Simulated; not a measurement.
Free-standing sheet of Zr₂S₂N (a trial structure of the M2XT2 hcp type):

```yaml
crystal:
  lattice:
    - [3.34775, 0.00000, 0.00000]
    - [-1.67387, 2.89924, 0.00000]
    - [0.00000, 0.00000, 36.58733]
  periodic: [true, true, false]
  atoms:
    - { symbol: Zr, position: [0.33333, 0.66667, 0.50118] }
    - { symbol: Zr, position: [0.66667, 0.33333, 0.42810] }
    - { symbol: N, position: [0.00000, 0.00000, 0.46464] }
    - { symbol: S, position: [0.00000, 0.00000, 0.54586] }
    - { symbol: S, position: [0.00000, 0.00000, 0.38343] }
```

Computed with DFT PBE+D3(BJ), scalar-relativistic, plane waves, PAW. Settings: cutoff 420 eV, Γ-centred mesh 12×12×1 on the computed 5-atom cell, Gaussian smearing of 0.10 eV; no spin polarisation. The sheet is isolated along c (Coulomb cut-off).

Without a field its gap is none (metal or semimetal).

(1) An external electric field is applied along +c with the atoms held. How do the gap, the energy and the largest force respond?

Spin polarisation was left out, and a magnetic state may lie lower.

## Answers

(1)
```
field (V/Å) gap  ΔE (meV/cell) largest force (eV/Å)
      -0.20  none (metal or semimetal)           -8.4                 0.042
      +0.10  none (metal or semimetal)           -2.1                 0.022
      +0.20  none (metal or semimetal)           -8.4                 0.042
      +0.35  none (metal or semimetal)          -25.7                 0.072
```

Wall time of the runs with 5 atoms in the input: PBE+D3(BJ) single point (4 runs), 40 to 42 s each; PBE+D3(BJ) cell relaxation, 60 s. They ran on one thread (processor not recorded). Each time covers all that its run computed. The program was a development build.
